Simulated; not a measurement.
Input file of a DFT run on RbCmSe2 with the program:

```yaml
crystal:
  lattice:
    - [2.2482958528, 1.2980542158, 8.1621718904]
    - [-2.2482958528, 1.2980542158, 8.1621718904]
    - [0.0, -2.5961084317, 8.1621718904]
  atoms:
    - { symbol: Rb, position: [0.5, 0.5, 0.5] }
    - { symbol: Cm, position: [0.0, 0.0, 0.0], spin: 7.0 }
    - { symbol: Se, position: [0.2667, 0.2667, 0.2667] }
    - { symbol: Se, position: [0.7333, 0.7333, 0.7333] }
basis:
  ecutwfc: 420
  ecutrho_ratio: 4
kpoints:
  mp_grid: { grid: [6, 6, 6] }
hamiltonian:
  xc: pbe
scf:
  occupations: { method: gaussian, width: 0.05 }
output:
  forces: true
  stress: true
  eigenvalues: true
  populations: true
magnetization:
  spin_polarized: true
```

Launched as:
```sh
dft run input.yaml --threads 2 --pin off --max-ram 2662MiB --backend cpu --events-out ev --progress --plain --runs-dir out
```

The cell came from substitution into a structure type; whether the compound takes it is for experiment to say.

What the program printed, in part:

```
Pseudopotentials: kind: paw
Pseudopotential: Rb, paw, valence charge 9, recommended cutoff 420 eV (normal), Rb.paw
Pseudopotential: Cm, paw, valence charge 18, recommended cutoff 420 eV (normal), Cm.paw
Pseudopotential: Se, paw, valence charge 16, recommended cutoff 420 eV (normal), Se.paw
Crystal: 4 atoms, lattice volume = 142.923 Å³
Basis set: ecut = 420 eV, 2811 PW (Γ), FFT grids on a1−a3, a2−a3, a3, exchange–correlation on 64×64×120 points (8 copies of the dense FFT grid, shifted against one another)
Bands: 40, of which v1, the nominal top of the filled ones, is band 30 counted from 1 (29 counted from 0)
Symmetry: 12 space group operations
Space group: R-3m (ITA 166), of the structure as read, at distance tolerance 5.2e-5 Å
Magnetic group: BNS 166.97 (UNI 1327), of the structure as read, at distance tolerance 5.2e-5 Å
k-points: 32 of 216
Initial density: superposition of atomic densities (chi_scale 0.1, normalization cell, long waves kept (reshape's long-wave potential 0.08 eV rms))
Starting moments: Σ|m| = 7 μB on 1 of 4 sites
Initial wavefunctions: pseudopotential atomic-orbital guess
Functional: x = pbe(κ = 0.804, μ = 0.21951), c = pbe(β = 0.06672)
```

```
SCF iter   1: F=—  HF=-30408.299418 eV  |F-HF|=—  |Δ(HF+E_count)|=         —  Δρ=3.19e-2 (↑3.19e-2 ↓2.63e-2)  dr2=8.15e0  dr2_m=3.08e-2  M=7.000 μB ∫|m|=7.011 μB
Mixer restart at iter 1: flushing history
SCF iter   2: F=—  HF=-30406.988699 eV  |F-HF|=—  |Δ(HF+E_count)|=    1.31e0  Δρ=1.73e-2 (↑1.73e-2 ↓1.53e-2)  dr2=2.36e0  dr2_m=7.32e-3  M=7.000 μB ∫|m|=7.003 μB
SCF iter   3: F=—  HF=-30406.300518 eV  |F-HF|=—  |Δ(HF+E_count)|=   6.88e-1  Δρ=5.79e-3 (↑5.79e-3 ↓5.77e-3)  dr2=2.30e-1  dr2_m=2.26e-4  M=7.000 μB ∫|m|=7.005 μB
SCF iter   4: F=—  HF=-30406.236018 eV  |F-HF|=—  |Δ(HF+E_count)|=   6.45e-2  Δρ=2.40e-3 (↑1.77e-3 ↓2.40e-3)  dr2=3.57e-2  dr2_m=3.62e-4  M=7.000 μB ∫|m|=7.023 μB
SCF iter   5: F=—  HF=-30406.249384 eV  |F-HF|=—  |Δ(HF+E_count)|=   1.34e-2  Δρ=6.26e-4 (↑5.25e-4 ↓6.26e-4)  dr2=2.21e-3  dr2_m=3.88e-5  M=7.000 μB ∫|m|=7.042 μB
SCF iter   6: F=—  HF=-30406.250721 eV  |F-HF|=—  |Δ(HF+E_count)|=   1.34e-3  Δρ=3.50e-4 (↑3.50e-4 ↓1.72e-4)  dr2=3.39e-4  dr2_m=3.47e-5  M=7.000 μB ∫|m|=7.046 μB
SCF iter   7: F=—  HF=-30406.251044 eV  |F-HF|=—  |Δ(HF+E_count)|=   3.23e-4  Δρ=8.07e-5 (↑8.07e-5 ↓7.42e-5)  dr2=5.35e-5  dr2_m=1.76e-7  M=7.000 μB ∫|m|=7.047 μB
SCF iter   8: F=—  HF=-30406.251143 eV  |F-HF|=—  |Δ(HF+E_count)|=   9.87e-5  Δρ=4.83e-5 (↑2.58e-5 ↓4.83e-5)  dr2=1.97e-5  dr2_m=7.39e-7  M=7.000 μB ∫|m|=7.047 μB
SCF iter   9: F=—  HF=-30406.251155 eV  |F-HF|=—  |Δ(HF+E_count)|=   1.29e-5  Δρ=1.64e-5 (↑1.64e-5 ↓1.19e-5)  dr2=2.19e-6  dr2_m=8.18e-8  M=7.000 μB ∫|m|=7.047 μB
SCF iter  10: F=—  HF=-30406.251158 eV  |F-HF|=—  |Δ(HF+E_count)|=   2.25e-6  Δρ=4.29e-6 (↑3.68e-6 ↓4.29e-6)  dr2=1.64e-7  dr2_m=8.60e-10  M=7.000 μB ∫|m|=7.046 μB
SCF iter  11: F=-30406.251158 eV  HF=-30406.251158 eV  |F-HF|=6.15e-9  |Δ(HF+E_count)|=   1.96e-7  Δρ=2.65e-6 (↑2.65e-6 ↓1.41e-6)  dr2=3.62e-8  dr2_m=1.02e-9  M=7.000 μB ∫|m|=7.047 μB
```

```
SCF 1 converged in 11 iterations: F = -30406.251158 eV  dr2 = 3.62e-8
SCF converged after 11 iterations
Magnetization: 7.0000 μB (33.0000 up, 26.0000 down)
Absolute magnetization: 7.0460 μB (∫|ρ↑−ρ↓|, with the PAW one-centre terms)
Per-site moments (μB) at R_I (Å): [(0.00169, 1.47232), (6.75663, 1.26483), (-0.00392, 1.26483), (-0.00392, 1.26483)]
Free energy (F): -30406.251158 eV
E sigma→0 (E₀):  -30406.251158 eV
Fermi energy:    6.956943 eV
--- Forces (eV/Å), atoms counted from 1 ---
  atom   1  Rb     0.00000000     0.00000000     0.00000000
  atom   2  Cm     0.00000000     0.00000000     0.00000000
  atom   3  Se     0.00000000     0.00000000     0.45403935
  atom   4  Se     0.00000000     0.00000000    -0.45403935
--- Stress (GPa, compression-positive) ---
       -3.518859       0.000000       0.000000
        0.000000      -3.518859       0.000000
        0.000000       0.000000      -2.834991
  P = ⅓ Tr σ = -3.2909 GPa (-32.909 kbar)
--- Löwdin populations: 4 sites ---
  site symbol       q [e]    m [muB]
     0     Rb      8.2641     0.0002
     1     Cm     17.3954     6.9905
     2     Se     16.6133    -0.0024
     3     Se     16.6133    -0.0024
```

In short (PBE): pressure -3.3 GPa, gap on the mesh 1.28 eV, site spin moments Cm 6.76 μB, largest force component 0.454 eV/Å.

Absolute energies hang on the potentials; compare differences alone.

Semilocal functionals without a U place occupied f levels too high and empty ones too low, so gaps that touch them come out too small. For elements this heavy, spin–orbit coupling would shift levels and gaps; it isn't included here. Site moments are of spin, integrated over atomic spheres.

Timing: the PBE single point behind this (4 atoms in its input) took 57 s of wall time on 2 threads (processor not recorded). The program was a development build.
